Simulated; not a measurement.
## AlH2: from a guess to a relaxed structure

Method: DFT PBE, scalar-relativistic, plane waves, PAW. Cutoff 420 eV, Gaussian smearing, Γ-centred meshes. Cell and atoms relax first on a coarse mesh and then on a finer one. In between, the cell is made exact in the group found at 0.06 Å. In metals the finer mesh still leaves noise of several meV/atom or more. The steps can't lower the symmetry of their start. No spin polarisation.

The cell of AlH2 is invented: random cell by space group and Wyckoff sites (Cmc2_1, No. 36). Its size is a rough estimate.

```yaml
crystal:
  lattice:
    - [2.04095, -2.53966, 0.00000]
    - [2.04095, 2.53966, 0.00000]
    - [0.00000, 0.00000, 5.33643]
  atoms:
    - { symbol: Al, position: [0.28949, 0.71051, 0.58348] }
    - { symbol: Al, position: [0.71051, 0.28949, 0.08348] }
    - { symbol: H, position: [0.21138, 0.53784, 0.18938] }
    - { symbol: H, position: [0.78862, 0.46216, 0.68938] }
    - { symbol: H, position: [0.53784, 0.21138, 0.68938] }
    - { symbol: H, position: [0.46216, 0.78862, 0.18938] }
```

Energies over the elements count from the elements' standard structures at the same level (H₂ as a molecule), with no fitted energy shifts.

Question: Which structure results?

Answer: The symmetry goes from Cmc2_1 (No. 36) to P4/mmm (No. 123), and the primitive cell from 6 to 3 atoms. The volume per atom grows by 24.4 %, from 9.2 to 11.5 Å³. The shortest distance goes from 1.02 Å (H–H) to 1.74 Å (Al–H). The energy falls by about 0.37 eV/atom (the start's value is from the coarse mesh). The end is written in a standard setting, so origin, axes and order of atoms can differ from the start's. Conventional cell: a = 3.479 Å, c = 2.843 Å. Al is surrounded by 4 H at 1.74 Å; H has 2 Al at 1.74 Å.

```cif
data_structure
_symmetry_space_group_name_H-M 'P4/mmm'
_symmetry_Int_Tables_number 123
_cell_length_a 3.4787
_cell_length_b 3.4787
_cell_length_c 2.8432
_cell_angle_alpha 90.000
_cell_angle_beta 90.000
_cell_angle_gamma 90.000
_cell_volume 34.41
loop_
_atom_site_label
_atom_site_type_symbol
_atom_site_symmetry_multiplicity
_atom_site_Wyckoff_symbol
_atom_site_fract_x
_atom_site_fract_y
_atom_site_fract_z
_atom_site_occupancy
Al1 Al 1 d 0.50000 0.50000 0.50000 1
H1 H 2 e 0.50000 0.00000 0.50000 1
```

Question: How does it come out in energy, and is it a metal?

Answer: The formation energy is +0.27 eV/atom. The gap on the 12×12×8 mesh of the 6-atom cell is 0 eV (a metal).

It can't be a ground state, since the elements alone are lower.

The last run used Gaussian smearing of 0.10 eV. The end has Cmcm (No. 63) at a tolerance of 0.01 Å; the cell shown is made exact in the group found at 0.05 Å. With hydrogen, zero-point motion can shift formation energies by some tens of meV/atom. A later test with randomly moved atoms led to a structure 148 meV/atom lower, so this end is a saddle point or a shallow minimum. In all, the 3 runs took 2.8 min on 1 thread of Intel(R) Xeon(R) Processor @ 2.70GHz, with other jobs on the host.
